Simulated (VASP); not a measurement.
## From VASP inputs to the unnamed code: CdO (strained wurtzite)

INCAR

```
ENCUT = 520
LASPH = .TRUE.
ISMEAR = -1
PREC = Accurate
NBANDS = 26
EDIFF = 1E-7
IBRION = -1
GGA = PE
LWAVE = .FALSE.
LELF = .TRUE.
LREAL = .FALSE.
NELM = 120
ISIF = 2
NSW = 0
LCHARG = .TRUE.
SIGMA = 0.02
```

KPOINTS

```
KPOINTS created by Atomic Simulation Environment
0
Gamma
12 12 4
0 0 0
```

KPOINTS_OPT

```
special points
7
Reciprocal
0.0000000000 0.0000000000 0.0000000000 1
0.5000000000 0.0000000000 0.0000000000 1
0.3333333333 0.3333333333 0.0000000000 1
0.0000000000 0.0000000000 0.5000000000 1
0.5000000000 0.0000000000 0.5000000000 1
0.3333333333 0.3333333333 0.5000000000 1
0.0000000000 0.0000000000 -0.0322270000 1
```

POSCAR

```
Cd O
 1.0000000000000000
     3.6318193024886374    0.0000000000288676    0.0000000000000000
    -1.8159096512693185    3.1452477778954062    0.0000000000000000
     0.0000000000000000    0.0000000000000000    5.6892983004000000
 Cd  O
   2   2
Cartesian
 -0.0000000000166665  2.0968318519398927 -0.0399185842975527
  1.8159096512359851  1.0484159259843802  2.8047305659024468
 -0.0000000000166665  2.0968318519398927  2.1734054469475526
  1.8159096512359851  1.0484159259843802  5.0180545971475521
```

VASP ran with the recommended PBE PAW datasets (36 valence electrons in the cell).

**Question.** Translate these files to an unnamed-code input.

**Answer.** 

```yaml
crystal:
  lattice:
    - [3.6318193025, 0.0, 0.0]
    - [-1.8159096513, 3.1452477779, 0.0]
    - [0.0, 0.0, 5.6892983004]
  atoms:
    - { symbol: Cd, position: [0.3333333333, 0.6666666667, -0.0070164337] }
    - { symbol: Cd, position: [0.6666666667, 0.3333333333, 0.4929835663] }
    - { symbol: O, position: [0.3333333333, 0.6666666667, 0.3820164337] }
    - { symbol: O, position: [0.6666666667, 0.3333333333, 0.8820164337] }
kpoints:
  mp_grid: { grid: [12, 12, 4] }
  band_path:
    path:
      - [0.0, 0.0, 0.0]
      - [0.5, 0.0, 0.0]
      - [0.3333333333, 0.3333333333, 0.0]
      - [0.0, 0.0, 0.5]
      - [0.5, 0.0, 0.5]
      - [0.3333333333, 0.3333333333, 0.5]
      - [0.0, 0.0, -0.032227]
    npoints: 1
hamiltonian:
  xc: pbe
scf:
  occupations: { method: fermi_dirac, width: 0.02 }
  n_extra_bands: 5
output:
  forces: true
  stress: true
  eigenvalues: true
```

Other inputs would serve too.

|  | VASP | unnamed code |
| --- | --- | --- |
| gap between bands v and c | 0.00 eV | 0.00 eV |
| least direct gap | 0.00 eV | 0.00 eV |
| pressure | 5.3 GPa | 3.9 GPa |

Datasets and cutoffs are each program's own. VASP's cell holds 36 valence electrons and the unnamed code's 52. The unnamed code's stress includes a Pulay correction; VASP's doesn't.

The PBE single point behind this (4 atoms in its input) needed 98 s on one MPI rank of Intel Xeon Platinum 8488C. Command: `mpirun -np 1 vasp_std`. The host was shared with other jobs, which can slow a run.
